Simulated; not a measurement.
Input

```yaml
crystal:
  lattice:
    - [5.8948514278, 0.0, 0.0]
    - [0.0, 5.8948514278, 0.0]
    - [0.0, 0.0, 5.8948514278]
  atoms:
    - { symbol: Sc, position: [1.0, 0.0, 0.0] }
    - { symbol: Sc, position: [0.5, 0.5, 0.5] }
    - { symbol: Sc, position: [0.25, 0.0, 0.5] }
    - { symbol: Sc, position: [0.75, 0.0, 0.5] }
    - { symbol: Sc, position: [0.5, 0.25, 1.0] }
    - { symbol: Sc, position: [0.5, 0.75, 0.0] }
    - { symbol: Sc, position: [0.0, 0.5, 0.25] }
    - { symbol: Sc, position: [0.0, 0.5, 0.75] }
hamiltonian:
  xc: pbe
  pseudopotentials:
    kind: paw
    paw:
      Sc: "pseudopotentials/Sc.paw"
basis:
  ecutwfc: 420
  fft_grid_basis: typed
kpoints:
  mp_grid: { grid: [6, 6, 6], shift: [0, 0, 0] }
magnetization:
  spin_polarized: false
scf:
  occupations: { method: fermi_dirac, width: 0.1 }
```

and its output:

```
Engine: dft, x86_64-unknown-linux-gnu
Pseudopotentials: kind: paw
Pseudopotential: Sc, paw, valence charge 11, recommended cutoff 420 eV (normal) 
Functional definition: PBE
  parameter kappa = 0.804
  parameter beta = 0.06672455060314922
  exchange = pbe_x(kappa = kappa, mu = beta*pi^2/3)
  correlation = pbe_c(beta = beta)
Crystal: 8 atoms, lattice volume = 204.842 Å³
Basis set: ecut = 420 eV, 3959 PW (Γ)
Bands: 53, of which v1, the nominal top of the filled ones, is band 44 counted from 1 (43 counted from 0)
Symmetry: 48 space group operations
Space group: Pm-3n (ITA 223), of the structure as read, at distance tolerance 5.9e-5 Å
k-points: 20 of 216
Non-local potential: Sc, projectors of the file, l = 0: 3, l = 1: 2, l = 2: 3, l = 3: 1
PAW form: soft (Blöchl's): semilocal exchange-correlation on the pseudo side does not see the compensation charge
PAW one-centre angular grid: Sc, 590 points (default); XC on 64 Gauss nodes
Initial density: superposition of atomic densities (neutral atoms: chi_scale 0, normalization atom), corrected by the library's trained network
Initial wavefunctions: pseudopotential atomic-orbital guess
Functional: x = pbe(κ = 0.804, μ = 0.2195149727645171), c = pbe(β = 0.06672455060314922)
SCF iter   1: F=—  HF=-17084.973494 eV  |F-HF|=—  |Δ(HF+E_count)|=         —  Δρ=5.02e-3  dr2=8.38e-2  ethr=1.77e-3  ⟨swp⟩=6.7  Hψ=9261  notcnv=0
automatic band count: the SCF goes on with 62 bands, as 53 were too few: the levels above may hold too much charge
SCF iter   2: F=—  HF=-17084.972015 eV  |F-HF|=—  |Δ(HF+E_count)|=   1.48e-3  Δρ=2.47e-3  dr2=2.00e-2  ethr=9.53e-5  ⟨swp⟩=1.2  Hψ=1455  notcnv=0
SCF iter   3: F=—  HF=-17084.970239 eV  |F-HF|=—  |Δ(HF+E_count)|=   1.78e-3  Δρ=4.41e-4  dr2=5.83e-4  ethr=2.27e-5  ⟨swp⟩=2.0  Hψ=1398  notcnv=0
SCF iter   4: F=—  HF=-17084.970222 eV  |F-HF|=—  |Δ(HF+E_count)|=   1.75e-5  Δρ=1.12e-4  dr2=2.77e-5  ethr=6.62e-7  ⟨swp⟩=2.0  Hψ=1527  notcnv=0
SCF iter   5: F=—  HF=-17084.970223 eV  |F-HF|=—  |Δ(HF+E_count)|=   1.40e-6  Δρ=2.53e-5  dr2=1.35e-6  ethr=3.14e-8  ⟨swp⟩=2.1  Hψ=1461  notcnv=0
SCF iter   6: F=-17084.970223 eV  HF=-17084.970223 eV  |F-HF|=1.80e-8  |Δ(HF+E_count)|=   7.14e-8  Δρ=6.52e-6  dr2=7.65e-8  ethr=1.14e-10  ⟨swp⟩=2.0  Hψ=2243  notcnv=0
SCF 1 converged in 6 iterations: F = -17084.970223 eV  dr2 = 7.65e-8
SCF converged after 6 iterations
Free energy (F): -17084.970223 eV
Harris-Foulkes:  -17084.970223 eV  (|F-HF|=1.80e-8)
Internal energy: -17084.164209 eV  (E = F + TS)
E sigma→0 (E₀):  -17084.567216 eV
Entropy (-TS):   -0.806014 eV (-100.752 meV/atom)
Fermi energy:    8.931142 eV
--- Per-component energies (eV) ---
  E_band       = -1390.820122
  E_kinetic    = 2079.987576
  E_local      = -6903.270514  (includes V_loc(G=0)·N_el)
  E_nonlocal   = 666.815739
  E_hartree    = 2360.745578
  E_xc         = -830.401335
  E_vxc        = -1027.465862  (∫ρ·V_xc dr)
  E_paw        = -7643.965032  (= ΣΔE_a)
  E_vpaw       = -928.395273  (= ΣTr[D̂ρ^β])
  E_aug_tail   = 0.000091  (compensation charges beyond the density's cutoff)
  E_ewald      = -6814.076312
  E_smearing   = -0.806014  (= −TS)
  E_closure    = -0.000000  (closes the sum)
  Σ components = -17084.970223   (vs F -17084.970223, Δ=0.00e0)
```

Timing: the run behind this (8 atoms in its input) took 15 s on 2 threads (processor not recorded). The program was a development build.
